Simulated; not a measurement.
Level of theory: DFT PBE, scalar-relativistic, plane waves, PAW. All cells share a 420 eV cutoff and Γ-centred k meshes spaced about 0.3 Å⁻¹ or finer (0.25 for metals, 2π included). No spin polarisation.

Relaxed structures of Ba2TeMo2, with energies over the first row. Coordination counts Ba or Mo atoms around Te (for each partner element, those within 1.25 times its shortest distance or 1.15 times the sum of covalent radii, where it is the nearest in units of that sum or under 1.3).

| # | form | sites | V (Å³/atom) | coordination | ΔE (meV/atom) |
| --- | --- | --- | --- | --- | --- |
| 1 | I4/mmm | Ba 4e; Te 2a; Mo 4e | 28.8 | Te 8 | 0 |
| 2 | P-3m1 | Ba 2d; Te 1a; Mo 2d | 33.4 | Te 6 | 162 |
| 3 | Immm | Ba 4j; Te 2a; Mo 4h | 31.4 | Te 8 | 216 |
| 4 | P4/mbm | Ba 4h; Te 2a; Mo 4g | 31.5 | Te 12 | 257 |

A further structure, relaxed alike:

```cif
data_structure
_symmetry_space_group_name_H-M 'Cmmm'
_symmetry_Int_Tables_number 65
_cell_length_a 3.9812
_cell_length_b 14.6569
_cell_length_c 5.1498
_cell_angle_alpha 90.000
_cell_angle_beta 90.000
_cell_angle_gamma 90.000
_cell_volume 300.51
loop_
_atom_site_label
_atom_site_type_symbol
_atom_site_symmetry_multiplicity
_atom_site_Wyckoff_symbol
_atom_site_fract_x
_atom_site_fract_y
_atom_site_fract_z
_atom_site_occupancy
Ba1 Ba 4 j 0.00000 0.63130 0.50000 1
Te1 Te 2 a 0.00000 0.00000 0.00000 1
Mo1 Mo 4 i 0.00000 0.79976 0.00000 1
```

Problem. Where does it fall in the ranking, and at what energy?

Solution. It falls between rows 1 and 2, 66 meV/atom above row 1, with space group Cmmm (No. 65) and 30.1 Å³/atom. Counting Ba or Mo atoms around Te, this cell has Te 10 and row 1 has Te 8. Ba is surrounded by 6 Mo at 3.41–3.57 Å, 4 Te at 3.78 Å and 5 Ba at 3.85–4.01 Å; around Te lie 2 Mo at 2.93 Å and 8 Ba at 3.78 Å; Mo has 2 Mo at 2.47 Å, 1 Te at 2.93 Å and 6 Ba at 3.41–3.57 Å.

Even the lowest cell shown lies +0.06 eV/atom against the elements' standard structures at this level. These runs have no spin–orbit coupling, which can matter for Te. Trial moments fell under 0.15 μB along the way in I4/mmm, Cmmm, P-3m1, Immm and P4/mbm; another start might hold them. Cells relaxed within their symmetry can be saddle points. Some structure types and database cells were kept out of the candidates from the start, so a known form may be missing.

Wall time of the runs, where recorded: PBE single point (5 runs, 5 to 10 atoms), 24 to 88 s each on one thread; PBE cell relaxation (5 runs, 5 to 10 atoms), 1.9 to 5.9 min each on one thread; PBE phonon run, 27 min on 3 threads. They ran on Arm Neoverse V1. Launch command of the longest: `dft run input.yaml --threads 3 --pin off --max-ram 7680MiB --backend cpu --events-out ev --progress --plain --runs-dir out`. This isn't a like-for-like benchmark. The hosts were shared, and the program was a development build.
